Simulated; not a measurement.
Method: DFT PBE, scalar-relativistic, plane waves, PAW, and for the lanthanide a 4f-in-core norm-conserving potential. All cells share a 770 eV cutoff and Γ-centred k meshes spaced at most about 0.3 Å⁻¹ (about 0.25 or finer for metals, 2π included). No spin polarisation.

Each guess is relaxed in cell and atoms at zero pressure, on a coarse mesh first where it starts far from rest and then on a converged one. The steps can't lower the symmetry of the start, but it can rise. Energies are static (0 K, no zero-point motion).

Two unrelaxed guesses for Er₂O:

A.

```yaml
crystal:
  lattice:
    - [4.00886, 0.00000, 0.00000]
    - [0.00000, 4.00886, 0.00000]
    - [0.00000, 0.00000, 4.10129]
  atoms:
    - { symbol: Er, position: [0.50000, 0.00000, 0.00000] }
    - { symbol: Er, position: [0.00000, 0.50000, 0.00000] }
    - { symbol: O, position: [0.50000, 0.50000, 0.50000] }
```

B.

```yaml
crystal:
  lattice:
    - [0.00000, 3.15229, 3.15229]
    - [3.15229, 0.00000, 3.15229]
    - [3.15229, 3.15229, 0.00000]
  atoms:
    - { symbol: Er, position: [0.75000, 0.75000, 0.75000] }
    - { symbol: Er, position: [0.25000, 0.25000, 0.25000] }
    - { symbol: O, position: [0.50000, 0.50000, 0.50000] }
```

**Question.** Do they relax into the same structure? If not, which is lower?

**Answer.** No. A ends lower, by 127 meV/atom. A: P4/mmm at 22.0 Å³/atom → P4/mmm at 17.8 Å³/atom; B: Fm-3m at 20.9 Å³/atom → Fm-3m (anti-fluorite type) at 18.1 Å³/atom. Counting O atoms around Er (those within 1.25 times the shortest such distance or 1.15 times the sum of covalent radii, 1.27 where that leaves under three), the end of A and the end of B both have Er 4. End of A. Conventional cell: a = 4.221 Å, c = 3.003 Å. Around Er lie 4 O at 2.59 Å and 6 Er at 2.98–3.00 Å; O is surrounded by 8 Er at 2.59 Å and 2 O at 3.00 Å. End of B. Conventional cell: a = 6.011 Å. Er has 4 O at 2.60 Å and 6 Er at 3.01 Å; O has 8 Er at 2.60 Å.

Ends held by symmetry can be saddle points. Neither end is the lowest form computed: that has the anti-cadmium iodide type, space group P-3m1 (No. 164) and lies 0.81 eV/atom below the better end. Some structure types and database cells were kept out of the candidates from the start, so a known form may be missing.

The lanthanide is trivalent by construction, without f bands, f moments or other valences.
